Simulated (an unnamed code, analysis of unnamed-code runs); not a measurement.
# Local vibrational mode of the V_K centre (self-trapped hole) in LiF (HSE06)

Subject: V_K centre (self-trapped hole) in LiF. Wanted: its local vibrational mode, in one set-up (HSE06, 32-site cell, PBE lattice, 420 eV, k: the zone centre alone). The model is a cell of 32 host atoms. The frequencies come from force constants among the defect atom and its neighbours, with the masses of the isotopes named. Exact exchange opens the gap, stiffens bonds and lessens the self-interaction error, at many times the cost.

**The experiment.** Stretch of the F2- molecule: 437 cm⁻¹, by Raman (inelastic light scattering) (quoted in “Dependence of polaron migration barriers on the fraction of Fock exchange in hybrid functionals: A systematic study of Vk centers in alkali halides”, 2023, A. S. Tygesen, J. H. Chang, J. M. García-Lastra, quoting earlier work (1978)).

Program: the unnamed code. Level of theory: plane-wave PAW DFT, HSE06; relaxation of all atoms of a defect supercell. Results are calculated unless marked as measured.

In doubt: the hybrid run may have settled on a false gap or state (step 2), so the values of those runs are not to be relied on.

## (1) Set-up

The cell holds 32 atoms: 16 Li and 16 F. Cell: a = 7.044 Å, b = 7.044 Å, c = 7.044 Å, α = 109.5°, β = 109.5°, γ = 109.5°. It derives from LiF (space group Fm-3m). Nearest the centre at fractional (0.250, 0.375, 0.375): F27 at 0.99 Å, F18 at 0.99 Å, Li7 at 1.44 Å, Li6 at 1.44 Å, Li3 at 2.49 Å, F21 at 2.49 Å, Li10 at 2.49 Å, Li12 at 2.49 Å. The cell carries charge +1.

The host's primitive cell comes from a first run (plane-wave PAW DFT, PBE; relaxation of the host's cell and atoms): vectors of 2.876, 2.876 and 2.876 Å. That is 8.41 Å³ an atom, 2.9 % over the diffraction cell's volume. The supercell is built on it.

## (2) Relaxation, charge +1

Every later number rests on the structure around the defect, so the atoms are relaxed at the host's lattice first.

Input file relax/input.yaml:

```yaml
relax:
  f_tol: 0.01
  max_steps: 80
  random_displacement: { amplitude: 0.02, seed: 722 }
crystal:
  lattice:
    - [-4.06712875, 4.06712875, 4.06712875]
    - [4.06712875, -4.06712875, 4.06712875]
    - [4.06712875, 4.06712875, -4.06712875]
  atoms:
    - { symbol: Li, position: [0.0, 0.0, 0.0] }
    - { symbol: Li, position: [0.0, 0.25, 0.75] }
    - { symbol: Li, position: [0.0, 0.5, 0.5] }
    - { symbol: Li, position: [0.0, 0.75, 0.25] }
    - { symbol: Li, position: [0.25, 0.0, 0.75] }
    - { symbol: Li, position: [0.25, 0.25, 0.5] }
    - { symbol: Li, position: [0.25, 0.5, 0.25] }
    - { symbol: Li, position: [0.25, 0.75, 0.0] }
    - { symbol: Li, position: [0.5, 0.0, 0.5] }
    - { symbol: Li, position: [0.5, 0.25, 0.25] }
    - { symbol: Li, position: [0.5, 0.5, 0.0] }
    - { symbol: Li, position: [0.5, 0.75, 0.75] }
    - { symbol: Li, position: [0.75, 0.0, 0.25] }
    - { symbol: Li, position: [0.75, 0.25, 0.0] }
    - { symbol: Li, position: [0.75, 0.5, 0.75] }
    - { symbol: Li, position: [0.75, 0.75, 0.5] }
    - { symbol: F, position: [0.0, 0.0, 0.5] }
    - { symbol: F, position: [0.078089488, 0.289044744, 0.289044744] }
    - { symbol: F, position: [0.0, 0.5, 0.0] }
    - { symbol: F, position: [0.0, 0.75, 0.75] }
    - { symbol: F, position: [0.25, 0.0, 0.25] }
    - { symbol: F, position: [0.25, 0.25, 0.0] }
    - { symbol: F, position: [0.25, 0.5, 0.75] }
    - { symbol: F, position: [0.25, 0.75, 0.5] }
    - { symbol: F, position: [0.5, 0.0, 0.0] }
    - { symbol: F, position: [0.5, 0.25, 0.75] }
    - { symbol: F, position: [0.421910512, 0.460955256, 0.460955256] }
    - { symbol: F, position: [0.5, 0.75, 0.25] }
    - { symbol: F, position: [0.75, 0.0, 0.75] }
    - { symbol: F, position: [0.75, 0.25, 0.5] }
    - { symbol: F, position: [0.75, 0.5, 0.25] }
    - { symbol: F, position: [0.75, 0.75, 0.0] }
total_charge: 1
basis:
  ecutwfc: 420
  xc_grid: 2
hamiltonian:
  xc: hse06
kpoints:
  mp_grid: { grid: [1, 1, 1] }
magnetization:
  spin_polarized: true
  initial_magnetization: 1
  spin_locking: { lock_magnetization: hard }
scf:
  occupations: { method: fermi_dirac, width: 0.01 }
  max_iter: 120
output:
  forces: true
checkpoint:
  write: "../relax.run"
  compress: false
  write_wavefunctions: true
  write_every: 100000
```

Run with:

```sh
dft run input.yaml --threads 2 --pin off --max-ram 3768MiB --backend cpu --events-out ev --progress --plain --runs-dir out
```

Numbers of over 12 decimals in the logs are rounded to 6 here.

Log:

```text
[... repeated set-up lines and file paths are left out, and long positions are rounded to six places ...]
exact exchange: scf.exx.singularity resolves to wigner_seitz, which cuts the screened interaction at the faces of the exchange supercell's Wigner-Seitz cell, so that each pair interacts once, at the shortest of its separations (the periodic images that this [...]
Engine: dft, x86_64-unknown-linux-gnu
Pseudopotentials: kind: paw
Pseudopotential: Li, paw, valence charge 3, recommended cutoff 420 eV (normal), Li.paw
Pseudopotential: F, paw, valence charge 7, recommended cutoff 420 eV (normal), F.paw
Functional definition: HSE06
  parameter a = 0.25
  parameter omega = 0.11/bohr
  exchange = pbe_x - a*pbe_x_sr(omega) + a*exact_x_sr(omega)
  correlation = pbe_c
Crystal: 32 atoms, lattice volume = 269.106 Å³
Basis set: ecut = 420 eV, 5281 PW (Γ), exchange–correlation on 96×96×96 points (8 copies of the dense FFT grid, shifted against one another)
Bands: 112, of which v1, the nominal top of the filled ones, is band 80 counted from 1 (79 counted from 0)
Symmetry: 1 space group operations
k-points: 1
Non-local potential: Li, projectors of the file, l = 0: 3, l = 1: 2, l = 2: 1
Non-local potential: F, projectors of the file, l = 0: 2, l = 1: 2, l = 2: 1
PAW form: soft (Blöchl's): semilocal exchange-correlation on the pseudo side does not see the compensation charge
PAW frozen core: F, regenerated for the run's functional, and the local potential with it (the file was generated under x = pbe(κ = 0.804, μ = 0.219515), c = pbe(β = 0.066725))
PAW one-centre angular grid: Li, 110 points (default); XC on 96 Gauss nodes
PAW one-centre angular grid: F, 110 points (default); XC on 64 Gauss nodes
Initial density: superposition of atomic densities (chi_scale 0.1, normalization cell, long waves kept (reshape's long-wave potential 0.11 eV rms))
Starting moments: Σ|m| = 1 μB on 32 of 32 sites
Initial wavefunctions: pseudopotential atomic-orbital guess
Functional: x = pbe(κ = 0.804, μ = 0.219515), c = pbe(β = 0.066725), warm-up for x = pbe(κ = 0.804, μ = 0.219515) + 0.25 (exact − pbe) at short range (hse, ω = 0.207870 Å⁻¹), c = pbe(β = 0.066725); [...]
iter 1 solved again at ethr=4.90e-3 eV; its pass at ethr=1.00e-1 eV (dr2=7.79e0 eV) is discarded
SCF iter   1: F=—  HF=-16258.276902 eV  |F-HF|=—  |Δ(HF+E_count)|=         —  Δρ=4.87e-2 (↑2.67e-2 ↓4.87e-2)  dr2=7.87e0  dr2_m=1.01e0  M=1.000 μB ∫|m|=1.038 μB  β_m=0.30  ethr=4.90e-3  ⟨swp⟩=3.0  Hψ=1154  notcnv=0
preconditioner: auto → none  [insulator: Δε(μ)=1.020 eV  Ē_g=18.976 eV  σ=0.010 eV  W_gap=1.00  n_scr=78 (ndim 8)  ℏωp=25.5 eV  f_vac=0.000  D(μ)=0.00/eV (n_scr^D=0)]
SCF iter   2: F=—  HF=-16258.347171 eV  |F-HF|=—  |Δ(HF+E_count)|=   7.03e-2  Δρ=3.64e-2 (↑2.24e-2 ↓3.64e-2)  dr2=6.13e0  dr2_m=2.54e-1  M=1.000 μB ∫|m|=1.043 μB  β_m=0.30  ethr=4.90e-3  ⟨swp⟩=5.0  Hψ=513  notcnv=0  defer=4
SCF iter   3: F=—  HF=-16258.368989 eV  |F-HF|=—  |Δ(HF+E_count)|=   2.18e-2  Δρ=3.58e-2 (↑1.45e-2 ↓3.58e-2)  dr2=3.94e0  dr2_m=6.39e-1  M=1.000 μB ∫|m|=1.060 μB  β_m=0.17  ethr=3.85e-3  ⟨swp⟩=4.5  Hψ=488  notcnv=0  defer=3
SCF iter   4: F=—  HF=-16257.976289 eV  |F-HF|=—  |Δ(HF+E_count)|=   3.93e-1  Δρ=2.06e-2 (↑7.69e-3 ↓2.06e-2)  dr2=1.06e0  dr2_m=2.69e-1  M=1.000 μB ∫|m|=1.058 μB  β_m=0.36  ethr=2.48e-3  ⟨swp⟩=8.5  Hψ=470  notcnv=0  defer=1
SCF iter   5: F=—  HF=-16258.315467 eV  |F-HF|=—  |Δ(HF+E_count)|=   3.39e-1  Δρ=3.09e-2 (↑3.26e-3 ↓3.09e-2)  dr2=3.07e0  dr2_m=5.03e-1  M=1.000 μB ∫|m|=1.113 μB  β_m=0.30  ethr=6.70e-4  ⟨swp⟩=7.0  Hψ=572  notcnv=0  defer=2  recentre
SCF iter   6: F=—  HF=-16258.011192 eV  |F-HF|=—  |Δ(HF+E_count)|=   3.04e-1  Δρ=8.72e-3 (↑2.92e-3 ↓8.72e-3)  dr2=1.56e-1  dr2_m=5.18e-2  M=1.000 μB ∫|m|=1.060 μB  β_m=0.31  ethr=6.70e-4  ⟨swp⟩=4.5  Hψ=480  notcnv=0  defer=2
SCF iter   7: F=—  HF=-16258.048212 eV  |F-HF|=—  |Δ(HF+E_count)|=   3.70e-2  Δρ=1.29e-2 (↑8.76e-4 ↓1.29e-2)  dr2=4.45e-1  dr2_m=1.05e-1  M=1.000 μB ∫|m|=1.078 μB  β_m=0.31  ethr=9.80e-5  ⟨swp⟩=5.0  Hψ=514  notcnv=0  defer=4  recentre
SCF iter   8: F=—  HF=-16258.033802 eV  |F-HF|=—  |Δ(HF+E_count)|=   1.44e-2  Δρ=7.39e-3 (↑6.25e-4 ↓7.39e-3)  dr2=1.54e-1  dr2_m=3.04e-2  M=1.000 μB ∫|m|=1.062 μB  β_m=0.23  ethr=9.80e-5  ⟨swp⟩=3.0  Hψ=452  notcnv=0
SCF iter   9: F=—  HF=-16258.030231 eV  |F-HF|=—  |Δ(HF+E_count)|=   3.57e-3  Δρ=3.14e-3 (↑2.95e-4 ↓3.14e-3)  dr2=1.97e-2  dr2_m=6.76e-3  M=1.000 μB ∫|m|=1.067 μB  β_m=0.33  ethr=9.69e-5  ⟨swp⟩=2.0  Hψ=448  notcnv=0
SCF iter  10: F=—  HF=-16258.029907 eV  |F-HF|=—  |Δ(HF+E_count)|=   3.24e-4  Δρ=1.41e-3 (↑2.31e-4 ↓1.41e-3)  dr2=3.07e-3  dr2_m=1.37e-3  M=1.000 μB ∫|m|=1.066 μB  β_m=0.33  ethr=1.24e-5  ⟨swp⟩=5.0  Hψ=467  notcnv=0  defer=1
SCF iter  11: F=—  HF=-16258.030165 eV  |F-HF|=—  |Δ(HF+E_count)|=   2.58e-4  Δρ=2.85e-3 (↑1.47e-4 ↓2.85e-3)  dr2=2.17e-2  dr2_m=4.95e-3  M=1.000 μB ∫|m|=1.067 μB  β_m=0.33  ethr=1.93e-6  ⟨swp⟩=5.5  Hψ=531  notcnv=0  defer=2  recentre
SCF iter  12: F=—  HF=-16258.029866 eV  |F-HF|=—  |Δ(HF+E_count)|=   2.99e-4  Δρ=1.54e-3 (↑1.04e-4 ↓1.54e-3)  dr2=6.66e-3  dr2_m=1.45e-3  M=1.000 μB ∫|m|=1.069 μB  β_m=0.35  ethr=1.93e-6  ⟨swp⟩=5.0  Hψ=435  notcnv=0  defer=2
iter 13 solved again at ethr=4.05e-8 eV; its pass at ethr=1.93e-6 eV (dr2=6.43e-5 eV) is discarded
SCF iter  13: F=—  HF=-16258.029707 eV  |F-HF|=—  |Δ(HF+E_count)|=   1.59e-4  Δρ=1.78e-4 (↑7.61e-5 ↓1.78e-4)  dr2=6.51e-5  dr2_m=2.47e-5  M=1.000 μB ∫|m|=1.069 μB  β_m=0.37  ethr=4.05e-8  ⟨swp⟩=3.0  Hψ=806  notcnv=0  defer=1
SCF iter  14: F=—  HF=-16258.029710 eV  |F-HF|=—  |Δ(HF+E_count)|=   2.68e-6  Δρ=1.60e-4 (↑4.48e-5 ↓1.60e-4)  dr2=6.79e-5  dr2_m=1.60e-5  M=1.000 μB ∫|m|=1.069 μB  β_m=0.34  ethr=4.05e-8  ⟨swp⟩=3.5  Hψ=401  notcnv=0  defer=1
SCF iter  15: F=—  HF=-16258.029709 eV  |F-HF|=—  |Δ(HF+E_count)|=   7.13e-7  Δρ=7.19e-5 (↑2.42e-5 ↓7.19e-5)  dr2=9.48e-6  dr2_m=3.93e-6  M=1.000 μB ∫|m|=1.069 μB  β_m=0.31  ethr=4.05e-8  ⟨swp⟩=2.5  Hψ=386  notcnv=0  defer=1
SCF iter  16: F=—  HF=-16258.029709 eV  |F-HF|=—  |Δ(HF+E_count)|=   1.05e-8  Δρ=9.97e-5 (↑1.17e-5 ↓9.97e-5)  dr2=2.36e-5  dr2_m=6.97e-6  M=1.000 μB ∫|m|=1.069 μB  β_m=0.30  ethr=5.96e-9  ⟨swp⟩=2.0  Hψ=386  notcnv=0
SCF iter  17: F=—  HF=-16258.029709 eV  |F-HF|=—  |Δ(HF+E_count)|=   3.47e-7  Δρ=2.07e-5 (↑6.57e-6 ↓2.07e-5)  dr2=7.46e-7  dr2_m=3.75e-7  M=1.000 μB ∫|m|=1.069 μB  β_m=0.32  ethr=5.96e-9  ⟨swp⟩=2.0  Hψ=384  notcnv=0
SCF iter  18: F=—  HF=-16258.029709 eV  |F-HF|=—  |Δ(HF+E_count)|=   6.12e-9  Δρ=7.60e-6 (↑3.73e-6 ↓7.60e-6)  dr2=1.13e-7  dr2_m=4.86e-8  M=1.000 μB ∫|m|=1.069 μB  β_m=0.32  ethr=4.69e-10  ⟨swp⟩=2.5  Hψ=401  notcnv=0
[...]
SCF iter   3: F=—  HF=-16257.358600 eV  |F-HF|=—  |Δ(HF+E_count)|=   1.39e-8  Δρ=3.03e-6 (↑1.65e-6 ↓3.03e-6)  dr2=3.98e-8  dr2_m=3.50e-9  M=1.000 μB ∫|m|=1.116 μB  β_m=0.61  ethr=5.07e-11  ⟨swp⟩=3.0  Hψ=392  notcnv=0
SCF iter   4: F=—  HF=-16257.358600 eV  |F-HF|=—  |Δ(HF+E_count)|=  6.08e-10  Δρ=2.87e-6 (↑1.09e-6 ↓2.87e-6)  dr2=3.35e-8  dr2_m=3.10e-9  M=1.000 μB ∫|m|=1.116 μB  β_m=0.53  ethr=2.23e-11  ⟨swp⟩=4.0  Hψ=424  notcnv=0
SCF iter   5: F=—  HF=-16257.358600 eV  |F-HF|=—  |Δ(HF+E_count)|=   2.44e-9  Δρ=1.87e-6 (↑5.82e-7 ↓1.87e-6)  dr2=1.33e-8  dr2_m=1.42e-9  M=1.000 μB ∫|m|=1.116 μB  β_m=0.66  ethr=1.89e-11  ⟨swp⟩=2.5  Hψ=384  notcnv=0
SCF iter   6: F=-16257.358600 eV  HF=-16257.358600 eV  |F-HF|=5.82e-10  |Δ(HF+E_count)|=   1.69e-9  Δρ=4.27e-7 (↑2.01e-7 ↓4.27e-7)  dr2=7.18e-10  dr2_m=7.09e-11  M=1.000 μB ∫|m|=1.116 μB  ethr=7.62e-12  ⟨swp⟩=3.0  Hψ=397  notcnv=0
SCF 20 converged in 6 iterations: F = -16257.358600 eV  dr2 = 7.18e-10
  Residual-converged pass: ⟨swp⟩=2.5  Hψ=388  notcnv=0  max |occ|·‖R‖ = 3.7e-7 eV (tolerance 3.9e-7 eV)  dr2=7.00e-10  dr2_m=7.11e-11  dr2_onsite=4.27e-11  max |Δocc| = 0.0e0
hybrid outer 2: dexx = +5.208e-8 eV, tail = 2.47e-9 eV, Δε = 2.44e-4 eV (about 7.94e-6 eV left of the loop's levels), ΔF = 9.66e-3 eV/Å (tail 1.54e-3)
the filled states extend beyond the cell (their overlap across the Brillouin zone is 0.384, against 0 in a metal and nearly 1 for localised states). With one k-point a hybrid's gap, moments and forces can then be wrong. [...]
this state was not tested for a lower state beside it, because the functional holds exact exchange (a hybrid, or Hartree-Fock), whose exchange loop this test does not read (fock_operator); [...]
relax step   7: F+E_penalty+E_count = -16257.35859998 eV  Δ(F+E_penalty+E_count) = -1.436e-4 eV  max|allowed force component| = 8.806e-3 eV/Å  Δτ_max = 0.0024 Å  (11 SCF iters, accepted)
hybrid SCF converged: 2 outer / 11 inner (+0 warm-up), last move |dexx| = 5.21e-8 eV, tail = 2.47e-9 eV
Magnetization: 1.0000 μB (80.0000 up, 79.0000 down)
Absolute magnetization: 1.1192 μB (∫|ρ↑−ρ↓|, with the PAW one-centre terms)
Spin contamination: 0.0060 ħ² per cell (⟨S²⟩ above its minimum at these occupations)
Per-site moments (μB) at R_I (Å): [(-0.000335309, 0.795122), (-1.308111745773549e-5, 0.830385), (-0.000339462, 0.795671), [... 29 left out ...]
Free energy (F): -16257.358600 eV
Harris-Foulkes:  -16257.358600 eV  (|F-HF|=5.82e-10)
Internal energy: -16257.358600 eV  (E = F + TS)
E sigma→0 (E₀):  -16257.358600 eV
Fermi energy:    0.364394 (↑ 4.540106, ↓ 0.362461) eV
--- Per-component energies (eV) ---
  E_band       = -2322.455604
  E_kinetic    = 3700.253661
  E_local      = -10515.427216  (includes V_loc(G=0)·N_el)
  E_nonlocal   = 623.055065
  E_hartree    = 3712.259830
  E_xc         = -1170.830246
  E_vxc        = -1488.757439  (∫ρ·V_xc dr)
  E_exx        = -610.959578  (= α·E_x^exact, valence–valence)
  E_paw        = -3227.268245  (= ΣΔE_a)
  E_vpaw       = -844.214004  (= ΣTr[D̂ρ^β])
  E_aug_tail   = 0.034197  (compensation charges beyond the density's cutoff)
  E_ewald      = -8767.992901
  E_core_change = -0.483166  (= ΣΔE_core)
  E_smearing   = -0.000000  (= −TS)
  E_closure    = -0.000001  (closes the sum)
  E_deformation_potential = 15.115856  (in the stress; not in F)
  Σ components = -16257.358600   (vs F -16257.358600, Δ=1.82e-12)
--- Forces (eV/Å), atoms counted from 1 ---
  atom   1  Li     0.00373798     0.00278700    -0.00195385
  atom   2  Li     0.00175261    -0.00081823     0.00187094
  atom   3  Li    -0.00170241    -0.00073154    -0.00138451
  atom   4  Li     0.00134495     0.00185657    -0.00119915
  atom   5  Li     0.00072259     0.00258710    -0.00646460
  atom   6  Li     0.00068622    -0.00231810     0.00151383
  atom   7  Li     0.00097114     0.00155702    -0.00160423
  atom   8  Li     0.00075320    -0.00429432     0.00725079
  atom   9  Li     0.00088226     0.00225438    -0.00213777
  atom  10  Li     0.00344780     0.00062252     0.00041637
  atom  11  Li     0.00005607     0.00023358    -0.00194232
  atom  12  Li    -0.00111877     0.00153393     0.00050013
  atom  13  Li    -0.00068564    -0.00050918    -0.00064210
  atom  14  Li     0.00293323    -0.00016204     0.00028752
  atom  15  Li    -0.00050587     0.00008544    -0.00032397
  atom  16  Li     0.00542620    -0.00004799     0.00025490
  atom  17  F     -0.00180499    -0.00016876    -0.00053983
  atom  18  F     -0.00088653     0.00810311     0.00879929
  atom  19  F     -0.00151082    -0.00041304    -0.00337046
  atom  20  F     -0.00063461     0.00328847     0.00372173
  atom  21  F     -0.00174201    -0.00046047    -0.00048084
  atom  22  F     -0.00121315    -0.00131974     0.00146036
  atom  23  F     -0.00001273     0.00150211    -0.00132509
  atom  24  F     -0.00093096    -0.00188940     0.00122018
  atom  25  F     -0.00042948    -0.00277786    -0.00297516
  atom  26  F     -0.00105274     0.00086895     0.00311737
  atom  27  F     -0.00112612    -0.00827463    -0.00791337
  atom  28  F     -0.00063643     0.00030373     0.00079003
  atom  29  F     -0.00395163    -0.00269670    -0.00011019
  atom  30  F     -0.00071628     0.00081345     0.00084074
  atom  31  F     -0.00171055    -0.00115107     0.00112214
  atom  32  F      0.00043229    -0.00023648     0.00099784
  max |Σ_I F_I| component: 7.75e-4 eV/Å
--- Band table (eV) ---
  k-point 0 ↑: bands = ["-43.9499", "-43.9421", "-43.9290", "-43.9255", [... 93 left out ...] "16.6936", "16.7388", "16.7854", "16.7914"]
  k-point 0 ↓: bands = ["-43.9507", "-43.9430", "-43.9299", "-43.9264", [... 93 left out ...] "16.7085", "16.7510", "16.7917", "16.8442"]
  guard bands above this table: 11 of the run's 112 bands. The solve was not asked for them (output.publish_guard_bands: true or output.eigenvalues: true publishes all)
--- Relaxed structure (7 steps of the walk, 7 accepted, 0 SCFs on fresh bases) ---
  F+E_penalty+E_count = -16257.35859998 eV   max|allowed force component| = 8.806e-3 eV/Å
  atoms:
    - { symbol: Li, position: [0.004127, -0.011249, -0.011206] }
    - { symbol: Li, position: [0.000956, 0.250078, 0.750517] }
    - { symbol: Li, position: [0.004519, 0.515215, 0.515568] }
    - { symbol: Li, position: [0.001072, 0.750281, 0.250529] }
    - { symbol: Li, position: [0.250204, -0.000471, 0.750625] }
    - { symbol: Li, position: [0.249862, 0.228752, 0.520484] }
    - { symbol: Li, position: [0.249923, 0.520096, 0.229158] }
    - { symbol: Li, position: [0.249629, 0.749895, -0.000334] }
    - { symbol: Li, position: [0.498752, -0.000867, 0.499379] }
    - { symbol: Li, position: [0.495432, 0.234259, 0.234637] }
    - { symbol: Li, position: [0.498802, 0.499263, -0.000622] }
    - { symbol: Li, position: [0.495283, 0.760616, 0.760925] }
    - { symbol: Li, position: [0.730992, -0.018920, 0.249942] }
    - { symbol: Li, position: [0.731048, 0.249368, -0.018731] }
    - { symbol: Li, position: [0.768740, 0.499921, 0.768776] }
    - { symbol: Li, position: [0.768816, 0.767977, 0.499867] }
    - { symbol: F, position: [-0.003792, 0.000462, 0.495827] }
    - { symbol: F, position: [0.075407, 0.287651, 0.288015] }
    - { symbol: F, position: [-0.003626, 0.495642, 0.000868] }
    - { symbol: F, position: [-0.011439, 0.744088, 0.744465] }
    - { symbol: F, position: [0.249874, -0.010941, 0.243725] }
    - { symbol: F, position: [0.249905, 0.243319, -0.010528] }
    - { symbol: F, position: [0.249820, 0.506284, 0.760925] }
    - { symbol: F, position: [0.249969, 0.760657, 0.506773] }
    - { symbol: F, position: [0.511101, 0.005359, 0.005763] }
    - { symbol: F, position: [0.503438, 0.254015, 0.749522] }
    - { symbol: F, position: [0.424281, 0.462065, 0.462485] }
    - { symbol: F, position: [0.503567, 0.749082, 0.254502] }
    - { symbol: F, position: [0.750094, -0.002473, 0.752979] }
    - { symbol: F, position: [0.749735, 0.252192, 0.497644] }
    - { symbol: F, position: [0.749918, 0.497265, 0.252716] }
    - { symbol: F, position: [0.749807, 0.752132, -0.002416] }
```

Elapsed: 99 s, on 2 threads of Intel Xeon Platinum 8559C (Emerald Rapids), shared host; peak memory 0.75 GiB; 3.2 min of CPU time.

(Continued in part 2 of 2.)

[Logs are printed without paths, hosts, clocks, repeated set-up lines and the standing remarks that a program may print on its own settings, such as how far it seeks lower states.]

[Hosts, paths, dates, database ids (printed as entryN), source tags and the programs' standing remarks are cut or masked in the printed files.]

[For some hosts the program warned that the k-mesh of the response run may be too coarse for force constants and the static dielectric constant; such warnings are not shown here.]
